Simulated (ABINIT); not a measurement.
Crystal: CrB2.

```xyz
3
Lattice="0.0000 2.4088 2.4088 2.4088 0.0000 2.4088 2.4088 2.4088 0.0000" Properties=species:S:1:pos:R:3 pbc="T T T"
Cr    0.0000    0.0000    0.0000
B     1.2044    1.2044    1.2044
B     3.6132    3.6132    3.6132
```

The cell was built by a generator and needn't be a form met in nature.

```yaml
Program: ABINIT 10.8.3 (patched build)
Task: relaxation of cell and atoms
Functional: PBEsol
Potentials_or_basis: JTH PAW PBE v2.0
Cutoff: 626 eV
k_mesh: 8 × 8 × 8
Occupations: fermi-dirac, width 0.05 eV
Spin: collinear spin, ferromagnetic start
Starting_moments: "[3.0, 0.0, 0.0] μB"
Hubbard_terms: Cr d U = 5.3 eV
```

At the start: pressure 11.6 GPa; volume 9.32 Å³/atom.

**Question.** Where does the relaxation end?

**Answer.** Over 5 steps the energy falls by 21.9 meV/atom and the volume is 9.97 Å³/atom (+7.0 %); space group Fm-3m (No. 225, to 0.05 Å); moment 2.54 μB per cell.

The path:
```
step  energy change (eV)  largest force (eV/Å)  pressure (GPa)  volume (Å³)
   1              0.0000                0.0000           11.59        27.95
   2             -0.0515                0.0000            5.04        28.96
   3             -0.0656                0.0000            0.50        29.80
   4             -0.0658                0.0000            0.04        29.89
   5             -0.0658                0.0000            0.00        29.90
```

Final structure:
```yaml
crystal:
  lattice:
    - [0.00000, 2.46351, 2.46351]
    - [2.46351, 0.00000, 2.46351]
    - [2.46351, 2.46351, 0.00000]
  atoms:
    - { symbol: Cr, position: [0.00000, 0.00000, 0.00000] }
    - { symbol: B, position: [0.25000, 0.25000, 0.25000] }
    - { symbol: B, position: [0.75000, 0.75000, 0.75000] }
```

Caveat: the PAW data sets were made with another functional, which shifts forces and pressure a little; a cell with one magnetic atom can't hold antiferromagnetic order, which such compounds often take; the U is typed as a test and isn't derived for this compound.

Timing: a run of the PBEsol+U cell relaxation behind this (3 atoms in its input) took 6.3 min of wall time on one thread of Arm Neoverse V2. Command: `abinit run.abi > log 2>&1`. The host was shared with other jobs, which can slow a run.
